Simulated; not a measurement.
Relaxed sheet of Zr2NF2 (a trial structure of the M2XT2 hcp type):

```xyz
5
Lattice="3.1241 0.0000 0.0000 -1.5621 2.7056 0.0000 0.0000 0.0000 34.0000" Properties=species:S:1:pos:R:3 pbc="T T F"
Zr    0.0000    1.8037   18.3495
Zr    1.5621    0.9019   15.6505
N     0.0000    0.0000   17.0000
F     0.0000    0.0000   19.7500
F     0.0000    0.0000   14.2500
```

All numbers below come from DFT PBE+D3(BJ), scalar-relativistic, plane waves, PAW. Settings: cutoff 420 eV, Γ-centred mesh 15×15×1 on the computed 5-atom cell, Gaussian smearing of 0.10 eV; no spin polarisation. No periodic images along c.

Atoms relax at each strain; stress is positive in compression. Unstrained: gap none (metal or semimetal), thickness 5.500 Å.

Q: Which strain in the plane gives ΔE (meV/cell) = 135.9, σxx (N/m) = -9.90, σyy (N/m) = -2.75?

A: Strain along x (y held) of +5 %. Stress that grows in proportion gives ΔE = ½σεA, with A = 8.45 Å² unstrained, so ε is about +5.2 %; negative stress means stretching. The gap is then none (metal or semimetal).

Spin polarisation was left out, and a magnetic state may lie lower.

Wall times with 5 atoms in the input, where recorded: PBE+D3(BJ) cell relaxation, 35 s; PBE+D3(BJ) relaxation (3 runs), 88 to 96 s each. They ran on one thread (processor not recorded). The times give a sense of scale, and aren't a controlled comparison. The program was a development build.
